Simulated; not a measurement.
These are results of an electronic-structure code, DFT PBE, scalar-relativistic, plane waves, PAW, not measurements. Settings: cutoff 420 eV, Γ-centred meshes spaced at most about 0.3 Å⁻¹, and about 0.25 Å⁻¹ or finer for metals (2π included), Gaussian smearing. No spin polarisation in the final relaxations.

All energies are static (0 K, no zero-point motion).

Two relaxed structures of AlPt:

A.

Space group Pm-3m (No. 221). a = 3.090 Å, b = 3.090 Å, c = 3.090 Å, α = 90.00°, β = 90.00°, γ = 90.00°
| atom | site | symmetry | x | y | z |
| --- | --- | --- | --- | --- | --- |
| Al | 1b | m-3m | 0.5000 | 0.5000 | 0.5000 |
| Pt | 1a | m-3m | 0.0000 | 0.0000 | 0.0000 |

B.

Space group P-6m2 (No. 187). a = 3.748 Å, b = 3.748 Å, c = 2.793 Å, α = 90.00°, β = 90.00°, γ = 120.00°
```
atom  site  symmetry       x       y       z
  Al    1a      -6m2  0.0000  0.0000  0.0000
  Pt    1f      -6m2  0.6667  0.3333  0.5000
```

**Question.** Which form is favoured at zero pressure, and by what margin per atom?

**Answer.** A is lower, by 23 meV/atom. A has the caesium chloride type, space group Pm-3m (No. 221), 14.8 Å³/atom and no gap on its mesh; B has the tungsten carbide type, space group P-6m2 (No. 187), 17.0 Å³/atom and no gap. Counting all near atoms (those within 1.25 times the shortest distance at each site; a plus sign parts nearer from farther groups), A has Al 8+6, Pt 8+6 and B has Al 8, Pt 8. The denser one is the lower, and pressure would at first widen the difference. In A, Al has 8 Pt at 2.68 Å and 6 Al at 3.09 Å; around Pt lie 8 Al at 2.68 Å and 6 Pt at 3.09 Å. In B, Al has 6 Pt at 2.58 Å and 2 Al at 2.79 Å; Pt has 6 Al at 2.58 Å and 2 Pt at 2.79 Å. Both come from invented guesses.

Spin–orbit coupling, which can matter for Pt, is left out. Cells relaxed within their symmetry can be saddle points.

Of two of the runs behind this (PBE cell relaxation; inputs of 2 atoms), the shorter took 43 s of wall time and the longer 3 min, on one thread of Intel Xeon at 2.5 GHz (Skylake/Cascade Lake). Launch command: `dft run input.yaml --threads 1 --pin off --max-ram 2560MiB --backend cpu --events-out ev --progress --plain --runs-dir out`. The hosts were shared, and the program was a development build.
